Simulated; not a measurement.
Here is an unrelaxed guess for LiP5.

```
Li P
1.0
     4.97812    0.00000    0.00000
    -2.48906    4.31117    0.00000
     0.00000    0.00000    6.23179
Li P
1 5
Direct
  0.33333 0.66667 0.50000
  0.68722 0.55739 0.00000
  0.44261 0.12983 0.00000
  0.87017 0.31278 0.00000
  0.66667 0.33333 0.50000
  0.00000 0.00000 0.00000
```

Level of theory: DFT PBE, scalar-relativistic, plane waves, PAW. Cutoff 420 eV; k points 6×6×4 on the computed 6-atom cell (Γ-centred); Gaussian smearing, width 0.10 eV; no spin polarisation.

The zero of energy is the elements' standard structures at the same level; no fitted shifts are applied. The references include black phosphorus.

Problem. How far from equilibrium is it?

Solution. The pressure is 25.1 GPa (the mean over three directions, positive in compression), the largest force is 11.54 eV/Å, and the energy is +1.68 eV/atom against the elements. The shortest distance is 1.85 Å.

Problem. How much does it gain on relaxing, and where does it end?

Solution. Relaxing gains about 1.6 eV/atom (the start's value is from the coarse mesh, so the gain is rough) in 31 ionic steps and ends at +0.11 eV/atom on the finer mesh. The symmetry stays P-6 (No. 174). The volume per atom shrinks by 20.4 %, from 22.3 to 17.7 Å³. The shortest distance goes from 1.85 Å (P–P) to 2.15 Å (P–P). The ratio c/a of the conventional cell changes by a factor of 0.44. Conventional cell: a = 6.072 Å, c = 3.333 Å. Li is surrounded by 6 P at 2.71 Å; P on a site of symmetry m is surrounded by 1 P at 2.15 Å, 2 P at 2.45 Å and 2 Li at 2.71 Å; around P on a site of symmetry -6 lie 6 P at 2.45 Å; 1 more site not described.

The last run used a 12×12×10 mesh (in the run's order of axes) for its 6-atom cell and Gaussian smearing of 0.10 eV. The reference form of P is held partly by dispersion forces, which this level lacks. The relaxation can't lower the symmetry of the start. A structure relaxed within its symmetry needn't be a true minimum.

Wall times with 6 atoms in the input, where recorded: PBE single point, 3.4 s; PBE cell relaxation (2 runs), 58 s to 4.7 min each. They ran on one thread of AMD EPYC 9R14 (Zen 4). Launch command: `dft run input.yaml --threads 1 --pin off --max-ram 2560MiB --backend cpu --events-out ev --progress --plain --runs-dir out`. This isn't a like-for-like benchmark. The hosts were shared, and the program was a development build.
